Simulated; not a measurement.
Formation energy of ThCr2Si2-type ThPt₂Si₂

Method: PBE, scalar-relativistic; no spin polarisation; PAW, 420 eV, 10×10×10 k-mesh, Gaussian smearing of 0.05 eV; PAW files: the program's generated set soft_2.

The start was a prototype's sites filled with these elements; the Crystallography Open Database holds the compound in this structure.

The structure is tetragonal, space group I4/mmm (No. 139). The conventional cell has a = 4.269 Å, b = 4.269 Å, c = 9.960 Å, α = 90.00°, β = 90.00°, γ = 90.00°. Th (site symmetry 4/mmm) has 8 Si at 3.24 Å and 8 Pt at 3.28 Å as nearest neighbours. Pt (site symmetry -4m2) has 4 Si at 2.50 Å as nearest neighbours. Si (site symmetry 4mm) has 1 Si at 2.38 Å and 4 Pt at 2.50 Å as nearest neighbours. (Shells end 15 % past the nearest neighbour.)

The elements were computed in their standard states with the same datasets, cutoff and functional (metals past bismuth relaxed, though not below 94.5 % of their measured volumes, the rest of the way estimated from pressure and bulk modulus). Absolute energies hang on the potentials; compare differences alone.

Energy of the relaxed cell (5 atoms, smearing extrapolated to zero): -39556.440 eV. Elements, in eV/atom: Th -13233.677, Pt -12523.011, Si -635.810.

Q: What is the formation energy?

A: [-39556.440 − (1 × -13233.677 + 2 × -12523.011 + 2 × -635.810)] / 5 = -1.02 eV/atom, or -99 kJ per mole of atoms.

The value is for 0 K, without zero-point energy. A negative value shows stability against the elements alone, not against other compounds or structures.

No spin–orbit coupling, a notable omission for heavy elements.

Wall times with 5 atoms in the input, where recorded: PBE fixed-volume relaxation (7 runs), 22 to 25 s each; PBE single point, 39 s. They ran on 4 threads of Arm Neoverse V1. Launch command: `dft run input.yaml --threads 4 --pin off --max-ram 8192MiB --backend cpu --events-out ev --progress --plain --runs-dir out`. Each time covers all that its run computed. The hosts were shared, so the times are rough. The program was a development build.
